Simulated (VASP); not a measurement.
KH in VASP 6.6.1, single-point calculation

INCAR

```
PREC = Accurate
IBRION = -1
GGA = PE
ISMEAR = -1
NBANDS = 12
ENCUT = 520
EDIFF = 1E-9
LASPH = .TRUE.
ISIF = 2
NSW = 0
LWAVE = .FALSE.
LCHARG = .FALSE.
NELM = 120
LREAL = .FALSE.
SIGMA = 0.02
```

KPOINTS

```
KPOINTS created by Atomic Simulation Environment
0
Gamma
8 8 8
0 0 0
```

POSCAR

```
K  H
 1.0000000000000000
     0.0000000000000000    3.2374002019999999    3.1042287869999998
     3.2374002019999999    0.0000000000000000    3.1042287869999998
     3.2374002019999999    3.2374002019999999    0.0000000000000000
 K   H
   1   1
Cartesian
  0.0000000000000000  0.0000000000000000  0.0000000000000000
  1.6187001010000004  1.6187001010000004  1.5521143934999999
```

The recommended PBE PAW datasets give the neutral cell 10 valence electrons.

Command

```
mpirun -np 1 vasp_std
```

**Question.** Predict the outcome of this run.

**Answer.** It converged. Results: gap between bands v and c on the k mesh 3.52 eV; least direct gap on the k mesh 3.75 eV; pressure -0.7 GPa. Band v is the last that the valence electrons fill when counted band by band, and c is the next.

OSZICAR

```
N       E                     dE             d eps       ncg     rms          rms(c)
DAV:   1     0.489709662677E+02    0.48971E+02   -0.42892E+03  1416   0.704E+02
DAV:   2    -0.341905598090E+01   -0.52390E+02   -0.51007E+02  1684   0.190E+02
DAV:   3    -0.540075056622E+01   -0.19817E+01   -0.19769E+01  2112   0.295E+01
DAV:   4    -0.548065980442E+01   -0.79909E-01   -0.79883E-01  1984   0.490E+00
DAV:   5    -0.548187883515E+01   -0.12190E-02   -0.12190E-02  2016   0.558E-01    0.430E+00
DAV:   6    -0.479784268178E+01    0.68404E+00   -0.66653E-01  1692   0.232E+00    0.249E+00
DAV:   7    -0.465616611595E+01    0.14168E+00   -0.70941E-01  1748   0.230E+00    0.118E+00
DAV:   8    -0.468601698100E+01   -0.29851E-01   -0.68752E-02  1632   0.100E+00    0.192E-01
DAV:   9    -0.468889663428E+01   -0.28797E-02   -0.11546E-02  1832   0.393E-01    0.142E-01
DAV:  10    -0.468952399880E+01   -0.62736E-03   -0.15079E-03  1736   0.149E-01    0.488E-02
DAV:  11    -0.468960636134E+01   -0.82363E-04   -0.98327E-04  1732   0.946E-02    0.351E-02
DAV:  12    -0.468957094238E+01    0.35419E-04   -0.14227E-04  1816   0.409E-02    0.845E-03
DAV:  13    -0.468957231826E+01   -0.13759E-05   -0.57886E-06  1864   0.102E-02    0.435E-03
DAV:  14    -0.468957236336E+01   -0.45097E-07   -0.10856E-06  1740   0.493E-03    0.123E-03
DAV:  15    -0.468957232705E+01    0.36316E-07   -0.15676E-07  1764   0.156E-03    0.125E-04
DAV:  16    -0.468957233451E+01   -0.74677E-08   -0.13541E-08  1936   0.566E-04    0.104E-04
DAV:  17    -0.468957235530E+01   -0.20788E-07   -0.13461E-09  1744   0.168E-04    0.123E-04
DAV:  18    -0.468957236178E+01   -0.64832E-08   -0.33348E-10  1668   0.806E-05    0.470E-05
DAV:  19    -0.468957235663E+01    0.51525E-08   -0.35187E-11   940   0.380E-05    0.167E-05
DAV:  20    -0.468957235371E+01    0.29224E-08   -0.12252E-11   876   0.259E-05    0.910E-06
DAV:  21    -0.468957235429E+01   -0.58242E-09   -0.43224E-12   828   0.116E-05
   1 F= -.46895724E+01 E0= -.46895724E+01  d E =-.215247E-11
```

On sound settings PBE gives a gap of 3.52 eV on its mesh and a pressure of -0.7 GPa for the intended cell.

Cost: the VASP run behind this (2 atoms in its input) took 96 s of wall time on one MPI rank of Intel Xeon Platinum 8488C. The host was shared, so the time is rough.
